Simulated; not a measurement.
RuAs2 in the CdI2-type structure

The computed numbers are results of PBE, scalar-relativistic (no spin polarisation) in a plane-wave PAW code at 420 eV, Γ-centred 12×12×6 mesh, 0.05 eV Gaussian smearing. The datasets are the program's generated set soft_2.

```
Ru As
1.0
     3.26045    0.00000    0.00000
    -1.63022    2.82363    0.00000
     0.00000    0.00000    5.56803
Ru As
1 2
Direct
  0.00000 0.00000 0.00000
  0.33333 0.66667 0.30170
  0.66667 0.33333 0.69830
```

This is a trial structure; measured cells of the compound in the Crystallography Open Database are in space group Pnnm.

The cell has space group P-3m1 (read at 0.01 Å). In it the stress is 0.00, 0.00, 0.04, 0.00, 0.00, 0.00 GPa and the largest force component 0.000 eV/Å. Each change below starts from this cell, without further relaxation. Stress is in GPa, positive in compression, in the order xx, yy, zz, yz, xz, xy; energies are counted from the cell above and are free energies with the smearing's entropy, which match forces and stress in a metal.

**Question.** What happens when atom 1 (Ru) is moved by 0.05 Å along y?

**Answer.** The energy changes by 7.0 meV per cell, and the force on it along the shift is -0.280 eV/Å (−F/u = 5.60 eV/Å²). Stress: 0.07, 0.11, 0.17, 0.10, 0.00, 0.00.
```
atom  Fx (eV/Å)      Fy      Fz
 Ru1      0.000  -0.280  -0.001
 As2      0.000   0.149   0.011
 As3      0.000   0.131  -0.009
```
In a harmonic crystal the energy would rise by −½F·u = ½ × 5.60 × 0.05² eV = 7.0 meV, which matches.

**Question.** One atom was moved along a Cartesian axis, and these forces appeared. Which atom, and about how far?
```tsv
atom	Fx (eV/Å)	Fy	Fz
Ru1	0.567	0.146	-0.252
As2	-0.785	-0.132	0.207
As3	0.218	-0.015	0.045
```

**Answer.** Atom 2 (As) is moved by 0.20 Å along x; the energy changes by 78.1 meV per cell.

**Question.** What stress follows from an engineering strain of 2 % in zz, atoms carried along?

**Answer.** -2.26, -2.26, -4.22, 0.00, 0.00, 0.00 GPa; the energy changes by 13.8 meV per cell.
| atom | Fx (eV/Å) | Fy | Fz |
| --- | --- | --- | --- |
| Ru1 | 0.000 | 0.000 | 0.000 |
| As2 | 0.000 | 0.000 | -0.274 |
| As3 | 0.000 | 0.000 | 0.274 |
The change of the stress over the strain gives a clamped-atom stiffness of about 213 GPa for this component, a secant value that lies under the elastic constant in tension and over it in compression, by several per cent for each per cent of strain.
In a harmonic crystal the energy would rise by V(½Cε² − σ₀ε), with σ₀ the stress of the unstrained cell, = 13.4 meV, which matches.

**Question.** A single strain component, atoms carried along, gave the stress 0.01, -0.01, 0.06, -0.04, 1.01, -0.48. Which component, and about how large?

**Answer.** An engineering strain of -1 % in xz; the energy changes by 1.6 meV per cell.

**Question.** All atoms and the cell are disturbed at random:
```
CELL_PARAMETERS angstrom
3.31009 0.00551 0.06111
-1.65027 2.81741 -0.03468
0.10437 -0.00813 5.51524
ATOMIC_POSITIONS crystal
Ru 0.01381 0.00420 0.99194
As 0.32348 0.67100 0.30251
As 0.66270 0.32481 0.70555
```
Give the energy change, the stress and the forces.

**Answer.** 62.7 meV per cell; stress 0.75, 0.40, 2.82, 0.21, -3.58, 1.88 GPa.
| atom | Fx (eV/Å) | Fy | Fz |
| --- | --- | --- | --- |
| Ru1 | -0.428 | -0.139 | 0.784 |
| As2 | 0.025 | -0.003 | -0.110 |
| As3 | 0.402 | 0.142 | -0.675 |

**Question.** All atoms and the cell are disturbed at random:
```
CELL_PARAMETERS angstrom
3.29379 -0.03580 -0.02022
-1.67790 2.81568 0.02401
-0.03453 0.02742 5.55367
ATOMIC_POSITIONS crystal
Ru 0.99481 0.00351 0.99163
As 0.35131 0.67646 0.30005
As 0.65388 0.32004 0.70832
```
Give the energy change, the stress and the forces.

**Answer.** 53.9 meV per cell; stress 3.26, 1.24, 3.92, -1.33, -0.93, 0.03 GPa.
```
atom  Fx (eV/Å)      Fy      Fz
 Ru1      0.159  -0.117   0.770
 As2     -0.188  -0.141   0.099
 As3      0.029   0.258  -0.869
```

Cost: 7 timed runs behind this (PBE single point; inputs of 3 atoms) took 2.7 to 22 s of wall time each (median 19 s), on 2 threads of Arm Neoverse V2. Launch command: `dft run input.yaml --threads 2 --pin off --max-ram 2662MiB --backend cpu --events-out ev --progress --plain --runs-dir out`. The hosts were shared with other jobs. The program was a development build.
